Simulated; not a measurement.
A plane-wave DFT run (scalar-relativistic PAW potentials unless the input names others): input and command.

```yaml
crystal:
  lattice:
    - [0.0, 2.6925884647, 2.6925884647]
    - [2.6925884647, 0.0, 2.6925884647]
    - [2.6925884647, 2.6925884647, 0.0]
  atoms:
    - { symbol: Ti, position: [0.0, 0.0, 0.0] }
    - { symbol: Au, position: [0.5, 0.5, 0.5] }
basis:
  ecutwfc: 420
kpoints:
  mp_grid: { grid: [18, 18, 18] }
hamiltonian:
  xc: pbe
scf:
  occupations: { method: tetrahedron }
output:
  forces: true
  eigenvalues: true
  stress: true
```

```bash
dft run input.yaml --threads 1 --pin off --max-ram 2560MiB --backend cpu --events-out ev --progress --plain --runs-dir out
```

Abridged log:
```
Warning: output.forces, output.stress, relax.cell or npt_langevin: where a Kohn–Sham band that disperses or a degenerate level is filled in part under the method tetrahedron, the forces or the stress that this run publishes need not agree with its energy (scf.occupations.method in the input reference, under Limitations); prefer a smearing scheme for the forces or the stress
Basis set: ecut = 420 eV, 749 PW (Γ), exchange–correlation on 54×54×54 points (8 copies of the dense FFT grid, shifted against one another)
Bands: 20, of which v1, the nominal top of the filled ones, is band 16 counted from 1 (15 counted from 0)
Symmetry: 48 space group operations
k-points: 195 of 5832
SCF iter   1: F=—  HF=-15648.976736 eV  |F-HF|=—  |Δ(HF+E_count)|=         —  Δρ=4.23e-3  dr2=1.20e-2  ethr=1.77e-3  ⟨swp⟩=4.8  Hψ=15305  notcnv=0
SCF iter   2: F=—  HF=-15648.976053 eV  |F-HF|=—  |Δ(HF+E_count)|=   6.82e-4  Δρ=1.51e-3  dr2=5.77e-4  ethr=3.88e-5  ⟨swp⟩=2.0  Hψ=6526  notcnv=0  defer=86
SCF iter   3: F=—  HF=-15648.976180 eV  |F-HF|=—  |Δ(HF+E_count)|=   1.27e-4  Δρ=8.55e-4  dr2=2.81e-4  ethr=1.86e-6  ⟨swp⟩=2.7  Hψ=6249  notcnv=0  defer=86
SCF iter   4: F=—  HF=-15648.976273 eV  |F-HF|=—  |Δ(HF+E_count)|=   9.33e-5  Δρ=2.40e-4  dr2=2.36e-5  ethr=9.06e-7  ⟨swp⟩=2.5  Hψ=5789  notcnv=0  defer=86
SCF iter   5: F=—  HF=-15648.976278 eV  |F-HF|=—  |Δ(HF+E_count)|=   4.59e-6  Δρ=6.21e-5  dr2=1.87e-6  ethr=7.60e-8  ⟨swp⟩=2.8  Hψ=6186  notcnv=0  defer=86
SCF iter   6: F=-15648.976278 eV  HF=-15648.976278 eV  |F-HF|=2.51e-9  |Δ(HF+E_count)|=   2.85e-7  Δρ=1.36e-5  dr2=5.54e-8  ethr=3.23e-10  ⟨swp⟩=3.9  Hψ=16516  notcnv=0
SCF 1 converged in 6 iterations: F = -15648.976278 eV  dr2 = 5.54e-8
SCF converged after 6 iterations
Stability not checked: this state was not tested for a lower state beside it, because cold or Methfessel-Paxton smearing, or corrected tetrahedra, fill the levels in a way that the test cannot read (fill_not_monotonic; see scf.lower_state_search)
Free energy (F): -15648.976278 eV
Harris-Foulkes:  -15648.976278 eV  (|F-HF|=2.51e-9)
Internal energy: -15648.976283 eV  (E = F + TS)
E sigma→0 (E₀):  -15648.976278 eV
Entropy (-TS):   0.000005 eV (0.003 meV/atom)
Fermi energy:    14.910690 eV
--- Forces (eV/Å), atoms counted from 1 ---
  atom   1  Ti     0.00000000     0.00000000     0.00000000
  atom   2  Au     0.00000000     0.00000000     0.00000000
--- Stress (GPa, compression-positive) ---
       -0.099012       0.000000       0.000000
        0.000000      -0.099012       0.000000
        0.000000       0.000000      -0.099012
  P = ⅓ Tr σ = -0.0990 GPa (-0.990 kbar)
```

Apart from outputs, empty bands and the relaxation, which only the reference makes, the input differs from a reference run on usual settings in scf.occupations.width: 0.1 → not typed; scf.occupations.method: "gaussian" → "tetrahedron". The reference, at the same geometry, ended its own course with pressure -0.05 GPa, largest force 0.000 eV/Å, no gap on the mesh. This run converged in 6 SCF iterations with an energy at zero smearing 0.06 meV/atom below the reference's, pressure -0.10 GPa, largest force 0.000 eV/Å, no gap on the mesh.

It took 6.9 s on 1 thread of Arm Neoverse V2, with other jobs on the host, peak memory 0.4 GiB.